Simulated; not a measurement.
Method: DFT PBE, scalar-relativistic, plane waves, PAW. All cells share a 420 eV cutoff and Γ-centred k meshes spaced at most about 0.3 Å⁻¹ (2π included). No spin polarisation.

These are static total energies at zero pressure.

**Question.** Which of these relaxed structures of NaAg2I3 is the lowest in energy?
A.

```
Na Ag I
1.0
     3.91622    0.00000    0.00000
     0.00000    3.91622    0.00000
     0.00000    0.00000   11.74930
Na Ag I
1 2 3
Direct
  0.00000 0.00000 0.50000
  0.00000 0.00000 0.84082
  0.00000 0.00000 0.15918
  0.50000 0.50000 0.67377
  0.50000 0.50000 0.32623
  0.50000 0.50000 0.00000
```

B.

```
Na Ag I
1.0
     4.56922    2.63804    4.41459
    -4.56922    2.63804    4.41459
     0.00000   -5.27608    4.41459
Na Ag I
1 2 3
Direct
  0.00000 0.00000 0.00000
  0.76528 0.76528 0.76528
  0.23472 0.23472 0.23472
  0.00000 0.50000 0.00000
  0.50000 0.00000 0.00000
  0.00000 0.00000 0.50000
```

**Answer.** B. The other, A, lies 104 meV/atom higher. Forms: B R-3m; A P4/mmm. Counting I atoms around Ag and Na (those within 1.25 times the shortest such distance or 1.15 times the sum of covalent radii): B has Na 6, Ag 3; A has Na 8, Ag 8. Both come from invented guesses.

Spin–orbit coupling, which can matter for I, is left out. Cells relaxed within their symmetry can be saddle points. Some types were kept out of the candidates beforehand, so the set may lack a known form.
